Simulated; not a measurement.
## Cd₄TeSe₃ and its competing phases

The calculation used DFT PBE, scalar-relativistic, plane waves, PAW. Settings: cutoff 420 eV, Γ-centred meshes spaced at most about 0.3 Å⁻¹ (2π included), Gaussian smearing. No spin polarisation.

Formation energies are uncorrected and refer to the elements' standard structures at the same level.

These are static total energies at zero pressure. These runs have no spin–orbit coupling, which can matter for Te. The reference forms of Se and Te are held partly by dispersion forces, which this level lacks.

The competitors are the elements and 9 reference phases of this chemical system (from databases or known types, among them Cd2TeSe, Cd4Te3Se, Cd4TeSe3, CdSe, CdSe2, CdTe, Te3Se, TeSe), relaxed at the same level; other known phases may be missing.

The candidate was reached from: Te and Se ordered on zinc blende sites.

```xyz
8
Lattice="4.4640 0.0000 0.0000 0.0000 4.4640 0.0000 0.0000 0.0000 12.5594" Properties=species:S:1:pos:R:3 pbc="T T T"
Cd    2.2320    0.0000   10.8179
Cd    0.0000    2.2320    1.7414
Cd    2.2320    0.0000    4.7722
Cd    0.0000    2.2320    7.7872
Te    0.0000    0.0000    0.0000
Se    2.2320    2.2320    3.2602
Se    0.0000    0.0000    6.2797
Se    2.2320    2.2320    9.2991
```

Q: Where does it stand against these competitors?

A: Not stable. Its formation energy is -0.581 eV/atom. The lowest competing mixture at this composition is this:

```
phase      space group             source  share of atoms  ΔE_f (eV/atom)
 CdSe  F-43m (No. 216)  Materials Project          0.7500          -0.633
 CdTe  F-43m (No. 216)                COD          0.2500          -0.464
```

The mixture lies at -0.591 eV/atom, and the candidate lies 10 meV/atom above it (9 meV/atom from unrounded values). The candidate matches no cell in the subsets of the Crystallography Open Database and the Materials Project at hand. Such a margin is small enough for a metastable phase. Whether it is a true minimum wasn't tested by phonons.
